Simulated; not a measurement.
# ScAg: how the settings move a relaxation

How sensitive is a relaxation of ScAg to its settings? A reference run comes first, then one run with altered input.

Computed with an electronic-structure code (reference: DFT, PBEsol, PAW with the program's default frozen-core files, scalar-relativistic; relaxation of cell and atoms, unless a step's input says otherwise).

1 further run of the same task is left out (set aside as unsound or not needed).

**1. The structure to begin with**

Symmetry: Pm-3m, No. 221, cubic system. The conventional cell has a = 3.383 Å, b = 3.383 Å, c = 3.383 Å, α = 90.00°, β = 90.00°, γ = 90.00°. Sc (site symmetry m-3m) has 8 Ag at 2.93 Å as nearest neighbours. Ag (site symmetry m-3m) has 8 Sc at 2.93 Å as nearest neighbours.

Structure file:

```cif
data_structure
_symmetry_space_group_name_H-M 'Pm-3m'
_symmetry_Int_Tables_number 221
_cell_length_a 3.3826
_cell_length_b 3.3826
_cell_length_c 3.3826
_cell_angle_alpha 90.000
_cell_angle_beta 90.000
_cell_angle_gamma 90.000
_cell_volume 38.70
loop_
_atom_site_label
_atom_site_type_symbol
_atom_site_symmetry_multiplicity
_atom_site_Wyckoff_symbol
_atom_site_fract_x
_atom_site_fract_y
_atom_site_fract_z
_atom_site_occupancy
Sc1 Sc 1 b 0.50000 0.50000 0.50000 1
Ag1 Ag 1 a 0.00000 0.00000 0.00000 1
```

**2. Reference**

input.yaml

```yaml
crystal:
  lattice:
    - [3.38259421014, 0.0, 0.0]
    - [0.0, 3.38259421014, 0.0]
    - [0.0, 0.0, 3.38259421014]
  atoms:
    - { symbol: Sc, position: [0.5, 0.5, 0.5] }
    - { symbol: Ag, position: [0.0, 0.0, 0.0] }
kpoints:
  mp_grid: { grid: [12, 12, 12] }
scf:
  occupations: { method: fermi_dirac, width: 0.08 }
hamiltonian:
  xc: pbesol
  pseudopotentials: { kind: paw }
relax:
  f_tol: 0.002
  max_steps: 80
  cell: { p_target: 30 }
output:
  forces: true
  stress: true
```

Run with:

```sh
> dft run input.yaml --threads 1 --pin off --max-ram 2048MiB --backend cpu --events-out ev --progress --plain --runs-dir out
```

**3. Changing settings: n_extra_bands 2**

Edit input.yaml of step 2 so:

```diff
@@ -12,2 +12,3 @@
   occupations: { method: fermi_dirac, width: 0.08 }
+  n_extra_bands: 2
 hamiltonian:
@@ -22 +23,5 @@
   stress: true
+  write_density: true
+  write_potential: true
+  elf: true
+  volumetric_format: npy
```

**Question.** What will these runs give? Wanted: for each run, ending; energy change; pressure; gap; force.

**Answer**, as computed:

| run | ending | energy change | pressure (GPa) | gap (eV) | force (eV/Å) | cycles | time |
| --- | --- | --- | --- | --- | --- | --- | --- |
| reference | converged | 0 | 30.0 | 0.00 | 0.00 | 36 | 16 s |
| 1: n_extra_bands 2 | converged | 0.0 meV/atom | 30.0 | 0.00 | 0.00 | 34 | 18 s |

Times don't compare one to one where runs were asked for different outputs or read a saved state (see the inputs); cycles may leave out searches for a lower state.

The changed band count doesn't alter the result here (within 0.5 meV/atom).

Time and hardware: of two timed runs behind this (inputs of 2 atoms), the shorter took 16 s of wall time and the longer 18 s, on one thread of Arm Neoverse V1. For example: PBEsol relaxation, 16 s. The hosts were shared with other jobs. The program was a development build.
